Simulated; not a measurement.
Level of theory: DFT PBE, scalar-relativistic, plane waves, PAW. Cutoff 420 eV, Γ-centred meshes of about 0.25 Å⁻¹ or finer for metals and 0.3 Å⁻¹ for insulators (2π included), Gaussian smearing. No spin polarisation.

All energies are static (0 K, no zero-point motion).

Two forms of Ge7P were relaxed alike.

A.

```cif
data_structure
_symmetry_space_group_name_H-M 'R-3m:H'
_symmetry_Int_Tables_number 166
_cell_length_a 7.9953
_cell_length_b 7.9953
_cell_length_c 20.6258
_cell_angle_alpha 90.000
_cell_angle_beta 90.000
_cell_angle_gamma 120.000
_cell_volume 1141.87
loop_
_atom_site_label
_atom_site_type_symbol
_atom_site_symmetry_multiplicity
_atom_site_Wyckoff_symbol
_atom_site_fract_x
_atom_site_fract_y
_atom_site_fract_z
_atom_site_occupancy
Ge1 Ge 6 c 0.66667 0.33333 0.89468 1
Ge2 Ge 18 h 0.50068 0.49932 0.93847 1
Ge3 Ge 18 h 0.16326 0.83674 0.89364 1
P1 P 6 c 0.00000 0.00000 0.93118 1
```

B.

```cif
data_structure
_symmetry_space_group_name_H-M 'P-43m'
_symmetry_Int_Tables_number 215
_cell_length_a 5.7566
_cell_length_b 5.7566
_cell_length_c 5.7566
_cell_angle_alpha 90.000
_cell_angle_beta 90.000
_cell_angle_gamma 90.000
_cell_volume 190.77
loop_
_atom_site_label
_atom_site_type_symbol
_atom_site_symmetry_multiplicity
_atom_site_Wyckoff_symbol
_atom_site_fract_x
_atom_site_fract_y
_atom_site_fract_z
_atom_site_occupancy
Ge1 Ge 3 c 0.00000 0.50000 0.50000 1
Ge2 Ge 4 e 0.24826 0.75174 0.75174 1
P1 P 1 a 0.00000 0.00000 0.00000 1
```

Problem. Which is lower in energy, and by how much?

Solution. They are level within the accuracy (6 meV/atom apart, with A the lower in these runs). A has Ge and P ordered on diamond sites, space group R-3m (No. 166), 23.8 Å³/atom and no gap on its mesh; B has Ge and P ordered on diamond sites, space group P-43m (No. 215), 23.8 Å³/atom and no gap. Counting Ge atoms around P (those within 1.25 times the shortest such distance or 1.15 times the sum of covalent radii, 1.27 where that leaves under three), A has P 3 and B has P 4. A and B both hold Ge–Ge bonds in all directions. Even the lower one lies +0.06 eV/atom against the reference forms of the elements (uncorrected), so neither is stable at this level. In A, Ge on a site of symmetry 3m is surrounded by 4 Ge at 2.47–2.53 Å; Ge on a site of symmetry m has 4 Ge at 2.47–2.54 Å; around P lie 3 Ge at 2.39 Å and 1 P at 2.84 Å; 1 more site not described. In B, around Ge on a site of symmetry -42m lie 4 Ge at 2.50 Å; Ge on a site of symmetry 3m is surrounded by 1 P at 2.48 Å and 3 Ge at 2.50 Å; around P lie 4 Ge at 2.48 Å. Both come from trial cells of a structure search, whose lowest cell (P-3m1, 22.9 Å³/atom) lies 28 meV/atom below the lower of the two.

The k mesh leaves some 4 meV/atom of noise in the energy of each metallic cell. Cells relaxed within their symmetry can be saddle points. Some types were kept out of the candidates beforehand, so the set may lack a known form.

Timing: 3 of the runs behind this (PBE cell relaxation; inputs of 8 to 16 atoms) needed 44 s to 5.9 min of wall time each, on one thread of Intel Xeon 6975P-C (Granite Rapids). Launch command: `dft run input.yaml --threads 1 --pin off --max-ram 2560MiB --backend cpu --events-out ev --progress --plain --runs-dir out`. The hosts were shared, so the times are rough. The program was a development build.
